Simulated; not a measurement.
CSnHF as a chair-type functionalised monolayer was relaxed with 5 functionals in a PAW code, cell and atoms free, the symmetry of the start kept (meshes: PBE 12×12×1, r2SCAN 12×12×1, PBEsol 12×12×1, LDA 12×12×1, HSE06 6×6×1). Spin-unpolarised throughout. Whether this structure exists isn't addressed.

The r2SCAN result:
```
CELL_PARAMETERS angstrom
3.60496 0.00000 0.00000
-1.80248 3.12199 0.00000
0.00000 0.00000 30.83133
ATOMIC_POSITIONS crystal
C 0.33333 0.66667 0.33460
Sn 0.66667 0.33333 0.31502
H 0.33333 0.66667 0.37025
F 0.66667 0.33333 0.25352
```
The sheet repeats along a and b alone.

The sheet's in-plane cell has a = 3.605 Å, b = 3.605 Å (γ = 120.0°), and its outermost atoms lie 3.60 Å apart along the normal. C is surrounded by 1 H at 1.10 Å and 3 Sn at 2.17 Å; Sn is surrounded by 1 F at 1.90 Å and 3 C at 2.17 Å; H is surrounded by 1 C at 1.10 Å; F is surrounded by 1 Sn at 1.90 Å.

Problem. How does the cell change with HSE06?

Solution. a = 3.598 Å; the area differs by -0.4 % from r2SCAN's. C has 1 H at 1.10 Å and 3 Sn at 2.16 Å; Sn has 1 F at 1.89 Å and 3 C at 2.16 Å; H has 1 C at 1.10 Å (further sites aren't listed).

Problem. How does the cell change with PBE?

Solution. a = 3.639 Å; the area differs by +1.9 % from r2SCAN's. C is surrounded by 1 H at 1.11 Å and 3 Sn at 2.19 Å; Sn is surrounded by 1 F at 1.92 Å and 3 C at 2.19 Å; H is surrounded by 1 C at 1.11 Å (further sites aren't listed).

Problem. Held at the r2SCAN cell, what mean stress do LDA and PBE find, and does its sign point to their own minimum?

Solution. Yes. LDA -1.32 N/m, and its relaxed area is -2.2 % from r2SCAN's; PBE +1.13 N/m, and its relaxed area is +1.9 % from r2SCAN's. Compression counts positive, so a positive stress asks for a larger cell.

Wall times with 4 atoms in the input: LDA single point, 5.4 s; PBE band structure, 7.4 s; PBEsol relaxation, 14 s; LDA relaxation, 22 s; PBE relaxation, 26 s; r2SCAN relaxation, 33 s; HSE06 relaxation, 5.5 min. They ran on 4 threads of Arm Neoverse V2. Launch command: `dft run input.yaml --threads 4 --pin off --max-ram 5529MiB --backend cpu --events-out ev --progress --plain --runs-dir out`. Each time covers all that its run computed. The hosts were shared with other jobs. The program was a development build.
